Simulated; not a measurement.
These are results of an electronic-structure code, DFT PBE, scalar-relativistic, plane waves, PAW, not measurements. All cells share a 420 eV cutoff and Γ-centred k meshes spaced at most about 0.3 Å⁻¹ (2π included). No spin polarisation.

Energies over the elements count from the elements' standard structures at the same level, with no fitted energy shifts.

Temperature and zero-point effects are left out. Kohn–Sham gaps at this level usually fall short of measured ones. The reference form of Se is held partly by dispersion forces, which this level lacks.

The competitors are the elements and 9 reference phases of this chemical system (from databases or known types, among them CdSe, CdSe2, Zn3Cd, Zn3CdSe4, Zn4CdSe5, ZnCd3Se4, ZnCdSe2, ZnSe), relaxed at the same level; other known phases may be missing.

Question: Suggest a crystal containing Zn, Cd and Se that lies within 0.1 eV/atom of the hull of database phases or under it, with a gap near 1.0 eV.

Answer: Zn5CdSe6, space group P31m (No. 157), at -0.691 eV/atom against the elements, with a gap of 1.02 eV on its mesh. Zn on a site of symmetry 3 has 4 Se at 2.47–2.49 Å; Zn on a site of symmetry m is surrounded by 4 Se at 2.49–2.50 Å; Cd is surrounded by 4 Se at 2.66–2.67 Å; Se on a site of symmetry 3m is surrounded by 3 Zn at 2.50 Å and 1 Cd at 2.67 Å; 2 more sites not described.

```
CELL_PARAMETERS angstrom
7.10577 0.00000 0.00000
-3.55289 6.15378 0.00000
0.00000 0.00000 6.72624
ATOMIC_POSITIONS crystal
Zn 0.66667 0.33333 0.00565
Zn 0.33333 0.66667 0.00565
Zn 0.33891 0.00000 0.50466
Zn 0.00000 0.33891 0.50466
Zn 0.66109 0.66109 0.50466
Cd 0.00000 0.00000 0.00636
Se 0.00000 0.00000 0.40327
Se 0.66667 0.33333 0.37631
Se 0.33333 0.66667 0.37631
Se 0.35267 0.00000 0.87416
Se 0.00000 0.35267 0.87416
Se 0.64733 0.64733 0.87416
```

The lowest competing mixture:

| phase | space group | source | share of atoms | ΔE_f (eV/atom) |
| --- | --- | --- | --- | --- |
| CdSe | F-43m (No. 216) | Materials Project | 0.1667 | -0.633 |
| ZnSe | F-43m (No. 216) | Materials Project | 0.8333 | -0.713 |

The candidate lies 9 meV/atom above it. The candidate matches no cell in the subsets of the Crystallography Open Database and the Materials Project at hand. Such a margin is small enough for a metastable phase. Checks: no imaginary mode at Γ (other wave vectors untested). The answer needn't be unique; the calculation gave this one.
